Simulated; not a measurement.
## Ta2C at a changed volume — ¹⁸¹Ta nuclear quadrupole resonance

Cell: an entry of the Crystallography Open Database (COD), relaxed with PBE at fixed cell and then changed (volume scaled by 0.96, ions relaxed).

```
Ta C
1.0
     3.06392    0.00000    0.00000
    -1.53196    2.65344    0.00000
     0.00000    0.00000    4.87955
Ta C
2 1
Direct
  0.33333 0.66667 0.25554
  0.66667 0.33333 0.74446
  0.00000 0.00000 0.00000
```

Sites (sets of like atoms) are named by element and the number of their first atom in this list.

Computed with an electronic-structure code: DFT, PBE, plane waves and PAW, scalar-relativistic, 420 eV cutoff, Γ-centred 17×17×10 k-points, Fermi–Dirac smearing 0.05 eV.

¹⁸¹Ta: I = 7/2, Q = 3170 mb (year-2017 value). Static lattice, zero field.

Question: At which frequencies do the ¹⁸¹Ta NQR lines lie?

Answer: For I = 7/2 and η = 0 the lines are |C_Q|/14 times 1, 2 and 3; η shifts the lowest up most.

```tsv
site	atoms	V_zz (10²¹ V/m²)	C_Q (MHz)	η	line frequencies (MHz)
Ta	1, 2	-8.84	-678	0.00	48.4, 96.8, 145.2
```

An axis of threefold or higher order runs through Ta, so V_zz lies along it and η is zero.

With no gap above 0.1 eV, as in a metal, the gradients converge slowly in k; expect changes of a tenth or more on a denser mesh. Without spin–orbit coupling the gradients at and beside Ta can be off by some per cent, at some sites by more. With these PAW files V_zz is typically within 2 to 3 % of all-electron values, but misses above 10 % occur on Ta. At this changed cell the PBE pressure is 16 GPa.

Timing: the run behind this (3 atoms in its input) took 41 s of wall time on one thread of Intel Xeon Platinum 8259CL (Skylake/Cascade Lake), with a peak memory of 0.6 GiB. The command was `dft run input.yaml --threads 1 --pin off --max-ram 3072MiB --backend cpu --events-out ev --progress --plain --runs-dir out`. The host was shared, and the program was a development build.
